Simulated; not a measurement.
What a trial cell of Sr₃Hf relaxes into

Method: DFT PBE, scalar-relativistic, plane waves, PAW. Cutoff 420 eV, Γ-centred k mesh, Gaussian smearing, no spin polarisation in the final step.

This is the end of a relaxation of cell and atoms.

```xyz
4
Lattice="-2.7412 2.7412 5.3776 2.7412 -2.7412 5.3776 2.7412 2.7412 -5.3776" Properties=species:S:1:pos:R:3 pbc="T T T"
Sr    0.0000    0.0000    5.3776
Sr    2.7412    0.0000    2.6888
Sr    0.0000    2.7412    2.6888
Hf    0.0000    0.0000    0.0000
```

Energies over the elements count from the elements' standard structures at the same level, with no empirical corrections.

Task: What space group does it have?

Result: I4/mmm (No. 139). Conventional cell: a = 5.482 Å, c = 10.755 Å. Sr on Wyckoff site b (1 atom of the primitive cell) is coordinated by 8 Sr at 3.84 Å and 4 Hf at 3.88 Å; Sr on Wyckoff site d (2 atoms of the primitive cell) is coordinated by 4 Hf at 3.84 Å and 8 Sr at 3.84–3.88 Å; Hf has 12 Sr at 3.84–3.88 Å.

Task: How far does it lie from the elements in energy?

Result: 0.64 eV/atom.

Task: Is it a metal?

Result: Yes, bands cross the Fermi level on the 12×12×12 mesh.

The final run used a 12×12×12 mesh on its 4-atom cell and 0.10 eV smearing. The k mesh leaves about 4 meV/atom of noise in metals. Spin–orbit coupling is left out. The cell came from a trial start, so Sr₃Hf may not exist in this structure.

Cost: 3 runs of about 2.8 core-minutes in all, on Intel Xeon 6975P-C (Granite Rapids) (shared hosts).